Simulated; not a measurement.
Level of theory: DFT PBE, scalar-relativistic, plane waves, PAW. All cells share a 420 eV cutoff and Γ-centred k meshes spaced at most about 0.3 Å⁻¹ (about 0.25 or finer for metals, 2π included). No spin polarisation.

Each guess is relaxed in cell and atoms at zero pressure, on a coarse mesh first where it starts far from rest and then on a converged one. The steps can't lower the symmetry of the start, but it can rise. Energies are static (0 K, no zero-point motion).

Two unrelaxed guesses for SiGe3:

A.

```yaml
crystal:
  lattice:
    - [2.95590, 0.00000, 0.00000]
    - [0.00000, 2.95590, 0.00000]
    - [0.00000, 0.00000, 8.36055]
  atoms:
    - { symbol: Si, position: [0.50000, 0.50000, 0.50000] }
    - { symbol: Ge, position: [0.00000, 0.00000, 0.75000] }
    - { symbol: Ge, position: [0.50000, 0.50000, 0.00000] }
    - { symbol: Ge, position: [0.00000, 0.00000, 0.25000] }
```

B.

```yaml
crystal:
  lattice:
    - [2.95590, -4.18028, 0.00000]
    - [2.95590, 4.18028, 0.00000]
    - [0.00000, 0.00000, 2.95590]
  atoms:
    - { symbol: Si, position: [0.00000, 0.00000, 0.00000] }
    - { symbol: Ge, position: [0.50000, 0.50000, 0.00000] }
    - { symbol: Ge, position: [0.00000, 0.50000, 0.50000] }
    - { symbol: Ge, position: [0.50000, 0.00000, 0.50000] }
```

Question: Do they relax into the same structure? If not, which is lower?

Answer: No. A ends lower, by 13 meV/atom. A: P4/mmm at 18.3 Å³/atom → P4/mmm at 18.4 Å³/atom; B: Cmmm at 18.3 Å³/atom → Cmmm at 18.5 Å³/atom. Counting Ge atoms around Si (those within 1.25 times the shortest such distance or 1.15 times the sum of covalent radii; the shortest distance is added where it is long for a bond), the end of A has Si 8 from 2.9 Å and the end of B has Si 10 from 2.9 Å. End of A. Conventional cell: a = 2.925 Å, c = 8.617 Å. Si has 8 Ge at 2.88 Å and 4 Si at 2.93 Å; around Ge on a site of symmetry 4mm lie 4 Si at 2.88 Å and 8 Ge at 2.93–3.09 Å; Ge on a site of symmetry 4/mmm is surrounded by 12 Ge at 2.93–3.09 Å. End of B. Conventional cell: a = 5.738 Å, b = 8.890 Å, c = 2.896 Å. Around Si lie 10 Ge at 2.87–3.02 Å and 2 Si at 2.90 Å; Ge on a site of symmetry 2/m is surrounded by 8 Ge at 2.87–3.02 Å and 4 Si at 3.02 Å; Ge on a site of symmetry mmm is surrounded by 2 Si at 2.87 Å and 10 Ge at 2.90–3.02 Å.

Ends held by symmetry can be saddle points. Neither end is the lowest form computed: that has Si and Ge ordered on diamond sites, space group I-42d (No. 122) and lies 0.41 eV/atom below the better end. Even the lowest of the cells shown lies +0.42 eV/atom against the elements. For metals, differences of a few meV/atom aren't resolved. Some structure types and database cells were kept out of the candidates from the start, so a known form may be missing.
